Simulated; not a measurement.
## Sn, fcc: geometry optimisation

All numbers below come from DFT, BLYP, plane waves (420 eV) with PAW, scalar-relativistic. (PAW data from PBE, frozen cores regenerated.)

k-point mesh 11×11×11, Fermi-Dirac smearing 0.1 eV, no spin polarisation. Cell and atoms relax.

Starting structure:

```yaml
crystal:
  lattice:
    - [0.0, 2.4111428816, 2.4111428816]
    - [2.4111428816, 0.0, 2.4111428816]
    - [2.4111428816, 2.4111428816, 0.0]
  atoms:
    - { symbol: Sn, position: [0.0, 0.0, 0.0] }
hamiltonian:
  xc: blyp
  pseudopotentials:
    kind: paw
    paw:
      Sn: "pseudopotentials/Sn.paw"
basis:
  ecutwfc: 420
  fft_grid_basis: typed
kpoints:
  mp_grid: { grid: [11, 11, 11], shift: [0, 0, 0] }
magnetization:
  spin_polarized: false
scf:
  occupations: { method: fermi_dirac, width: 0.1 }
relax:
  max_steps: 60
  f_tol: 0.01
  cell: {}
output:
  write_density: true
  write_potential: true
  elf: true
  volumetric_format: npy
```

Task: What cell does the relaxation end in?

Result: Fm-3m with a = 4.980 Å; 30.87 Å³ per atom against 28.03 at the start (10.1 %).

Task: How much energy does the relaxation gain?

Result: 35.1 meV per atom.

Timing: the BLYP relaxation behind this took 2.3 s of wall time on 2 threads of Arm Neoverse V1. The host was shared with other jobs. The program was a development build.
